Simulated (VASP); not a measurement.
The system is CuGeOs.

```xyz
3
Lattice="3.9089 0.0000 0.0000 -1.9544 3.3852 0.0000 0.0000 0.0000 3.6850" Properties=species:S:1:pos:R:3 pbc="T T T"
Cu    0.0000    0.0000    1.8425
Ge    1.9544    1.1284    0.0000
Os    0.0000    2.2568    1.8425
```

The cell was built by a generator and needn't be a form met in nature.

- Program: VASP 6.6.1
- Task: relaxation of cell and atoms
- Functional: PBE
- Potentials or basis: VASP PAW PBE potentials, release 64 (Cu, Ge_d, Os)
- Cutoff: 600 eV
- k mesh: 8 × 8 × 7
- Occupations: methfessel-paxton, width 0.1 eV
- Spin: no spin polarisation

At the start: pressure 3.7 GPa; volume 16.25 Å³/atom.

Question: Where does the relaxation end?

Answer: Over 18 steps the energy falls by 441.6 meV/atom and the volume is 14.53 Å³/atom (-10.6 %); space group P-6m2 (No. 187, to 0.05 Å).

Step by step:
```
step  energy change (eV)  largest force (eV/Å)  pressure (GPa)  volume (Å³)
   1              0.0000                0.0000            3.70        48.76
   2             -0.6773                0.0000          -12.92        51.04
   3             -0.6963                0.0000          -14.18        51.23
   4             -1.1447                0.0000           -8.78        46.69
   5             -1.2561                0.0000           -2.85        44.37
   6             -1.0735                0.0000           21.24        39.65
   7             -1.2701                0.0000           -0.07        43.61
   8             -1.2710                0.0000            0.58        43.40
   9             -1.2711                0.0000            1.20        43.24
  10             -1.2762                0.0000            0.77        43.38
  11             -1.3039                0.0000           -0.64        43.77
  12             -1.3013                0.0000           -2.36        44.45
  13             -1.3215                0.0000           -2.02        44.10
  14             -1.3220                0.0000           -1.80        44.07
  15             -1.3221                0.0000           -1.86        44.07
  16             -1.3231                0.0000           -1.49        43.97
  17             -1.3248                0.0000           -0.25        43.67
  18             -1.3249                0.0000           -0.15        43.60
```

Final structure:
```cif
data_structure
_symmetry_space_group_name_H-M 'P 1'
_symmetry_Int_Tables_number 1
_cell_length_a 4.3713
_cell_length_b 4.3713
_cell_length_c 2.6348
_cell_angle_alpha 90.000
_cell_angle_beta 90.000
_cell_angle_gamma 120.000
_cell_volume 43.60
loop_
_atom_site_label
_atom_site_type_symbol
_atom_site_fract_x
_atom_site_fract_y
_atom_site_fract_z
_atom_site_occupancy
Cu1 Cu 0.00000 0.00000 0.50000 1
Ge1 Ge 0.66667 0.33333 0.00000 1
Os1 Os 0.33333 0.66667 0.50000 1
```

Cost: the PBE cell relaxation behind this (3 atoms in its input) took 6.8 min of wall time on one MPI rank of Intel Xeon 6975P-C (Granite Rapids). Launch command: `mpirun -np 1 vasp_std > vasp.out`. The host was shared with other jobs, which can slow a run.
